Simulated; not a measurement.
# TaCuN2, relaxed

Wanted: the geometry at rest of TaCuN2 (a thin film with vacuum on both sides), relaxing the atoms in a fixed cell, and its electronic structure there.

Program: an electronic-structure code. Level of theory: DFT, PBEsol, dipole correction along c, collinear spin, plane waves, PAW. These are calculated values, not measurements.

## 1. The system as given

Cell: a = 7.432 Å, b = 3.202 Å, c = 20.498 Å, α = 90.00°, β = 90.00°, γ = 76.53°. First neighbours, in Å: Ta1: 5 N at 1.90 to 2.14; Ta2: 5 N at 1.88 to 2.09; Cu3: 2 N at 2.00 to 2.12; Cu4: 1 N at 2.22; N5: 3 Ta at 1.88 to 2.14; N6: 2 Ta at 1.98 to 2.09, 1 Cu at 2.12; N7: 2 Ta at 1.92 to 2.05, 1 Cu at 2.00; N8: 3 Ta at 1.90 to 2.00, 1 Cu at 2.22.

As a file:

```
Ta Cu N
1.0
     7.43169    0.00000    0.00000
     0.74593    3.11391    0.00000
     0.00000    0.00000   20.49840
Ta Cu N
2 2 4
Direct
  0.43775 0.39239 0.42436
  0.22322 0.95485 0.53031
  0.81266 0.69290 0.47578
  0.59944 0.24166 0.58533
  0.26201 0.95843 0.43971
  0.04981 0.57050 0.53701
  0.59780 0.83065 0.41467
  0.36982 0.39505 0.51378
```

It starts from an earlier solution of the starting cell (checkpoint.read).

## 2. The relaxation

File input.yaml:

```yaml
crystal:
  lattice:
    - [7.43169, 0.0, 0.0]
    - [0.74593, 3.113914, 0.0]
    - [0.0, 0.0, 20.49839851]
  atoms:
    - { symbol: Ta, position: [0.437752, 0.392394, 0.42435715] }
    - { symbol: Ta, position: [0.223216, 0.954851, 0.53030875] }
    - { symbol: Cu, position: [0.812665, 0.6929, 0.47578162], spin: 1.0 }
    - { symbol: Cu, position: [0.599437, 0.241665, 0.58533346], spin: 1.0 }
    - { symbol: "N", position: [0.262006, 0.958426, 0.43971027] }
    - { symbol: "N", position: [0.049809, 0.570502, 0.53701239] }
    - { symbol: "N", position: [0.597797, 0.83065, 0.41466654] }
    - { symbol: "N", position: [0.369818, 0.395051, 0.51378324] }
kpoints:
  mp_grid: { grid: [3, 6, 1], shift: [0.0, 0.0, 0.0] }
magnetization:
  spin_polarized: true
scf:
  occupations: { method: fermi_dirac }
  lower_state_search: "off"
hamiltonian:
  pseudopotentials: { kind: paw }
  xc: pbesol
efield:
  axis: 3
  dipole_correction: true
basis:
  ecutwfc: 420
  fft_grid_basis: typed
relax:
  max_steps: 40
output:
  forces: true
  stress: true
  eigenvalues: true
  bader: false
  populations: true
  elf: true
  write_potential: true
  volumetric_format: npy
  dos:
    e_range: [-12, 8]
    de: 0.05
    projected: { site_lists: { Cu: [Cu], "N": ["N"], Ta: [Ta] } }
    method: { smearing: { sigma: 0.1, scheme: gaussian } }
  write_potential_components: true
  write_density: true
checkpoint:
  read: saved_state
```

On the command line:

```bash
$ dft run input.yaml --threads 2 --pin off --max-ram 4096MiB --backend cpu --events-out ev --progress --plain --runs-dir out
```

Q: Predict the outcome of this session. Wanted: moves; energy gained; largest move; gap; moments; vacuum level less valence top, upper / lower face.

**Answer**, as computed:

| quantity | value |
| --- | --- |
| moves | 9 |
| energy gained | 598.8 meV/atom |
| largest move | 0.79 Å (Cu4) |
| space group (0.01 Å), before / after | P1 / P1 |
| gap (mesh) | 0.89 eV, direct |
| moments | none |
| vacuum level less valence top, upper / lower face | 4.64 / 5.72 eV |

In words: In the fixed cell the largest move of an atom is 0.79 Å; the energy fell by 598.8 meV per atom. There is a gap of 0.89 eV, direct at the points sampled; within 0.7 eV of the edges the states project mainly on N p (48 %) and Cu d (38 %) below and Cu s (36 %), Ta d (23 %) and N p (15 %) above. Spin-orbit coupling is left out, and with elements this heavy it can move the gap by tenths of an eV. No moment forms. The vacuum level less valence top is 4.64 eV on the upper face and 5.72 eV on the lower; the step of 1.08 eV comes from the slab's dipole of 0.14 e·Å.

Caveats: the exchange-correlation potential is rough where the density is thin; the SCF threshold is loose for a stress; stress is the mean over slab and vacuum.

The run behind this (8 atoms in its input) took 5.2 min of wall time on 2 threads of Intel Xeon Platinum 8488C (Sapphire Rapids). The host was shared, so the time is rough. The program was a development build.
